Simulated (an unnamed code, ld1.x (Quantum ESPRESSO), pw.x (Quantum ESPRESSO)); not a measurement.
**pw.x on fcc Mg: one setting changed**

Potential: ultrasoft, ld1.x (Quantum ESPRESSO) 7.5, PBE; core [Ne], reference 3s1 3p0; waves: 3s (bound): rcut 1.90, rcutus 2.60 bohr; 3s channel at -0.45 Ry: rcut 1.90, rcutus 2.60 bohr; 3p (bound, empty): rcut 2.00, rcutus 2.55 bohr; 3p channel at 4.8 Ry: rcut 2.00, rcutus 2.55 bohr; 3d channel at 0.4 Ry: rcut 2.35, rcutus 2.90 bohr; 3d channel at 0.75 Ry: rcut 2.35, rcutus 2.90 bohr; local part: all-electron potential smoothed inside 2.00 bohr (lloc = -2); core correction: none; augmentation: PSQ, inside the norm-conserving radii.

The reference run (k-mesh 13³, cutoffs 40/320 Ry, Fermi–Dirac 0.01 Ry, mixing_beta 0.4, conv_thr 1e-9, no spin) gives 0.34 GPa at 23.198 Å³/atom, where all-electron LAPW gives -0.07 GPa. This run, with its own iteration cap, changes ecutrho/ecutwfc to 1, a wrong or extreme entry chosen on purpose.

```
&control
  calculation='scf', prefix='x', pseudo_dir='./', outdir='./tmp', tstress=.true., disk_io='none'
/
&system
  ibrav=0, nat=1, ntyp=1, ecutwfc=40, ecutrho=40, nbnd=8,
  occupations='smearing', smearing='fd', degauss=0.01
/
&electrons
  conv_thr=1e-09, mixing_beta=0.4, electron_maxstep=70
/
ATOMIC_SPECIES
Mg 1.0 Mg.UPF
CELL_PARAMETERS angstrom
  0.00000000 2.26363734 2.26363734
  2.26363734 0.00000000 2.26363734
  2.26363734 2.26363734 0.00000000
ATOMIC_POSITIONS crystal
Mg 0.0000 0.0000 0.0000
K_POINTS automatic
13 13 13 0 0 0
```

```bash
pw.x < Mg.scf.in > Mg.scf.out
```

Q: How does the run end?

A: It stops with "set_cutoff: ecutrho <= ecutwfc?!?".

```
Error in routine set_cutoff (1):
     ecutrho <= ecutwfc?!?
```

The run took about 0.1 s on one core of a shared host (Neoverse-V1, 32 threads, 247 GiB, load 25).
